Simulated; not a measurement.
# Zn2SeS: the cost of one run

Program: an electronic-structure code. Level of theory: reference: DFT, HSE06, plane waves, PAW. These are calculated values, not measurements.

1 further run of the same task is left out (for a known fault of the program).

## Step 1: The system as given

The structure is trigonal, space group R3m (No. 160). Conventional cell: a = 3.908 Å, b = 3.908 Å, c = 19.162 Å, α = 90.00°, β = 90.00°, γ = 120.00°. Around S (site symmetry 3m) lie 4 Zn at 2.33 to 2.37 Å. Around Se (site symmetry 3m) lie 4 Zn at 2.42 to 2.45 Å. Zn (site symmetry 3m) is surrounded by 3 S at 2.37 Å and 1 Se at 2.45 Å. Zn (site symmetry 3m) has 1 S at 2.33 Å and 3 Se at 2.42 Å as nearest neighbours.

As a file:

```cif
data_structure
_symmetry_space_group_name_H-M 'P 1'
_symmetry_Int_Tables_number 1
_cell_length_a 6.7740
_cell_length_b 6.7740
_cell_length_c 6.7740
_cell_angle_alpha 33.529
_cell_angle_beta 33.529
_cell_angle_gamma 33.529
_cell_volume 84.47
loop_
_atom_site_label
_atom_site_type_symbol
_atom_site_fract_x
_atom_site_fract_y
_atom_site_fract_z
_atom_site_occupancy
S1 S 0.99961 0.99961 0.99961 1
Se1 Se 0.50056 0.50056 0.50056 1
Zn1 Zn 0.62861 0.62861 0.62861 1
Zn2 Zn 0.12123 0.12123 0.12123 1
```

## Step 2: The reference run

The input, input.yaml:

```yaml
crystal:
  lattice:
    - [1.9539219269, 1.1280973506, 6.3872668756]
    - [-1.9539219269, 1.1280973506, 6.3872668756]
    - [0.0, -2.2561947009, 6.3872668756]
  atoms:
    - { symbol: S, position: [-0.0003898885, -0.0003898885, -0.0003898885] }
    - { symbol: Se, position: [0.5005585928, 0.5005585928, 0.5005585928] }
    - { symbol: Zn, position: [0.6286053626, 0.6286053626, 0.6286053626] }
    - { symbol: Zn, position: [0.1212259331, 0.1212259331, 0.1212259331] }
kpoints:
  mp_grid: { grid: [4, 4, 4] }
hamiltonian:
  xc: hse06
scf:
  occupations: { method: fixed }
  n_extra_bands: 5
output:
  forces: true
  stress: true
  eigenvalues: true
```

Started as:

```
$ dft run input.yaml --threads 4 --pin off --max-ram 3686MiB --backend cpu --events-out ev --progress --plain --runs-dir out
```

What time and memory should one allow on 4 threads of Arm Neoverse N1, shared host?

About 45 s, with a peak of 1.6 GiB.
